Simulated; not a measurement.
YGa3N4 as one 8-atom ordering (Cm) on the wurtzite lattice was put through the program (plane waves). Cell and atoms come from a relaxation with r2SCAN.

The cell:
```cif
data_structure
_symmetry_space_group_name_H-M 'P 1'
_symmetry_Int_Tables_number 1
_cell_length_a 6.3126
_cell_length_b 6.3126
_cell_length_c 5.7940
_cell_angle_alpha 116.861
_cell_angle_beta 116.861
_cell_angle_gamma 30.637
_cell_volume 103.95
loop_
_atom_site_label
_atom_site_type_symbol
_atom_site_fract_x
_atom_site_fract_y
_atom_site_fract_z
_atom_site_occupancy
Ga1 Ga 0.99248 0.99248 0.31910 1
Ga2 Ga 0.25327 0.25327 0.91501 1
N1 N 0.81065 0.81065 0.11748 1
N2 N 0.06192 0.06192 0.72437 1
Ga3 Ga 0.50534 0.50534 0.84331 1
Y1 Y 0.75276 0.75276 0.42589 1
N3 N 0.32707 0.32707 0.68647 1
N4 N 0.54651 0.54651 0.21837 1
```

Abridged output:
```
scf.n_extra_bands = 6 over 35 filled bands (N_el = 70.0): the run solves 41 bands
Functional definition: PBE
Crystal: 8 atoms, lattice volume = 103.946 Å³
Basis set: ecut = 420 eV, 2037 PW (Γ)
Bands: 41, of which v1, the nominal top of the filled ones, is band 35 counted from 1 (34 counted from 0)
Symmetry: 2 space group operations
Space group: Cm (ITA 8)
k-points: 114 of 384 (time reversal used)
preconditioner: auto → Resta (q_TF=auto, 2.554 Å⁻¹)  ε∞=5.0  [insulator: Δε(μ)=1.330 eV  σ=0.020 eV  ℏωp=30.0 eV]
SCF 1 converged in 7 iterations: F = -16738.274144 eV  dr2 = 4.09e-8
SCF converged after 7 iterations
Free energy (F): -16738.274144 eV
Fermi energy:    9.991242 eV
--- Per-component energies (eV) ---
  E_band       = -112.137743
  E_kinetic    = 1180.384031
  E_local      = -6923.498062
  E_nonlocal   = 1519.491509
  E_hartree    = 3089.036088
  E_xc         = -621.329105
  E_vxc        = -679.862058
  E_paw        = -9314.765202
  E_vpaw       = -1386.723509
  E_ewald      = -5667.593533
--- Forces (eV/Å), atoms counted from 1 ---
  atom   1  Ga      0.02553      0.00000      0.08950
  atom   2  Ga    -0.12084      0.00000      0.00729
  atom   3  N     -0.13217      0.00000      0.10002
  atom   4  N       0.01780      0.00000    -0.02342
  atom   5  Ga      0.12617      0.00000      0.01129
  atom   6  Y     -0.02539      0.00000    -0.05672
  atom   7  N     -0.02365      0.00000    -0.21309
  atom   8  N       0.13252      0.00000      0.08517
--- Stress (GPa, compression-positive) ---
        4.432449       0.000000      -0.025644
        0.000000       4.354441       0.000000
       -0.025644       0.000000       4.089609
  P = ⅓ Tr σ = 4.2922 GPa (42.922 kbar)
--- Band table (eV; the first three rows and the last of 114) ---
  k-point 0: bands = […, 8.1057, 8.4869, 8.5067, 8.9215, 8.9509, 8.9707, 10.6603, 12.7923, 13.0297, 13.6137, …]
  k-point 1: bands = […, 7.8589, 8.3087, 8.5040, 8.5251, 8.9753, 9.0279, 11.3826, 12.8219, 13.1196, 13.9775, …]
  k-point 2: bands = […, 7.6940, 8.0939, 8.2609, 8.3334, 9.1193, 9.2280, 12.4734, 12.8636, 13.7999, 14.3881, …]
  k-point 113: bands = […, 7.9291, 8.0253, 8.3966, 8.5325, 8.9230, 8.9681, 12.8000, 13.3343, 14.3501, 14.6297, …]
```

Q: Which of these blocks stood in the input: relax, gw, phonons, dielectric, magnetization (spin_orbit)?

A: None of them. A single point prints forces and stress when the output block asks for them.

Q: Which k mesh was typed?

A: 8×8×6, Γ-centred. The answer isn't unique; the calculation gave this one.

Q: How were the bands filled?

A: With smearing of width σ = 0.02 eV (Fermi-Dirac in this run).

Run as `dft run input.yaml --threads 4 --pin off --max-ram 6451MiB --backend cpu --events-out ev --progress --plain --runs-dir out`. It took 20 s on 4 threads of Arm Neoverse V1, on a shared host; peak host memory 0.76 GiB.

No spin polarisation. The prototype was imposed, so other structures may be more stable.
